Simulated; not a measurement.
All numbers below come from an electronic-structure code, DFT PBE, scalar-relativistic, plane waves, PAW. Settings: cutoff 420 eV, Γ-centred meshes spaced at most about 0.3 Å⁻¹, and about 0.25 Å⁻¹ or finer for metals (2π included), Gaussian smearing. No spin polarisation.

Temperature and zero-point effects are left out.

Question: Order these relaxed structures of TaTi₂Si₃ by energy, lowest first, with the energy over the lowest of them.
A.

```xyz
6
Lattice="3.5982 0.0000 0.0000 -1.7991 3.1161 0.0000 0.0000 0.0000 8.9251" Properties=species:S:1:pos:R:3 pbc="T T T"
Ti    0.0000    2.0774    5.9572
Ti    1.7991    1.0387    2.9679
Ta    0.0000    0.0000    0.0000
Si    0.0000    0.0000    4.4626
Si    0.0000    2.0774    1.5222
Si    1.7991    1.0387    7.4029
```

B.

```xyz
6
Lattice="5.0876 0.0000 0.0000 -2.5438 4.4059 0.0000 0.0000 0.0000 4.1873" Properties=species:S:1:pos:R:3 pbc="T T T"
Ti    0.0000    2.9373    0.0000
Ti    2.5438    1.4686    0.0000
Ta    0.0000    0.0000    0.0000
Si    2.5438    0.0000    2.0937
Si    1.2719    2.2030    2.0937
Si   -1.2719    2.2030    2.0937
```

Answer: A (0 meV/atom), B (147 meV/atom). Forms: A P-3m1; B P6/mmm. Counting Si atoms around Ta and Ti (those within 1.25 times the shortest such distance or 1.15 times the sum of covalent radii): A has Ta 6, Ti 6; B has Ta 12, Ti 6. B holds Si–Si nets (shortest 2.54 Å); in A the shortest Si–Si distance is 3.60 Å. Both come from invented guesses.

Spin–orbit coupling, which can matter for Ta, is left out. Cells relaxed within their symmetry can be saddle points. Some types were kept out of the candidates beforehand, so the set may lack a known form.
